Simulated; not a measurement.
The calculation used DFT PBE, scalar-relativistic, plane waves, PAW. Settings: cutoff 420 eV, Γ-centred meshes spaced at most about 0.3 Å⁻¹, and about 0.25 Å⁻¹ or finer for metals (2π included), Gaussian smearing. Spin is collinear in cells that carry moments; the others ran without spin or lost their moments.

Temperature and zero-point effects are left out.

Two forms of NbVTe₄ were relaxed alike.

A. (opposed moments near 1.0 μB on the magnetic atoms; signs in the order of the file 0 0 + − 0 0 0 0 0 0 0 0)

```yaml
crystal:
  lattice:
    - [3.65304, 0.00000, 0.00000]
    - [-1.82652, 3.16362, 0.00000]
    - [0.00000, 0.00000, 29.18237]
  atoms:
    - { symbol: Nb, position: [0.66667, 0.33333, 0.75000] }
    - { symbol: Nb, position: [0.66667, 0.33333, 0.25000] }
    - { symbol: V, position: [0.00000, 0.00000, 0.00000] }
    - { symbol: V, position: [0.00000, 0.00000, 0.50000] }
    - { symbol: Te, position: [0.66667, 0.33333, 0.94058] }
    - { symbol: Te, position: [0.66667, 0.33333, 0.05942] }
    - { symbol: Te, position: [0.00000, 0.00000, 0.81360] }
    - { symbol: Te, position: [0.00000, 0.00000, 0.18640] }
    - { symbol: Te, position: [0.66667, 0.33333, 0.44058] }
    - { symbol: Te, position: [0.66667, 0.33333, 0.55942] }
    - { symbol: Te, position: [0.00000, 0.00000, 0.31360] }
    - { symbol: Te, position: [0.00000, 0.00000, 0.68640] }
```

B. (no moments)

```yaml
crystal:
  lattice:
    - [3.64036, 0.00000, 0.00000]
    - [-1.82018, 3.15265, 0.00000]
    - [0.00000, 0.00000, 14.31136]
  atoms:
    - { symbol: Nb, position: [0.66667, 0.33333, 0.00000] }
    - { symbol: V, position: [0.00000, 0.00000, 0.50000] }
    - { symbol: Te, position: [0.66667, 0.33333, 0.37974] }
    - { symbol: Te, position: [0.66667, 0.33333, 0.62026] }
    - { symbol: Te, position: [0.00000, 0.00000, 0.13008] }
    - { symbol: Te, position: [0.00000, 0.00000, 0.86992] }
```

Problem. Which magnetic state is lower, and by how much?

Solution. A is lower, by 17 meV/atom. The two are one arrangement of atoms in two magnetic states, so this is the energy between those states, with the strain that each brings. A has Nb and V ordered on 2H molybdenite sites, space group P-6m2 (No. 187), 28.1 Å³/atom and no gap on its mesh; B has Nb and V ordered on 2H molybdenite sites, space group P-6m2 (No. 187), 27.4 Å³/atom and no gap. Both come from invented guesses.

For metals, differences of a few meV/atom aren't resolved. Weakly bound directions are ill-defined at this level, which has no dispersion term (P-6m2 at 28.1 Å³/atom, P-6m2 at 27.4 Å³/atom), and this can change margins and order among such cells. These runs have no spin–orbit coupling, which can matter for Te. Another magnetic order may lie lower.
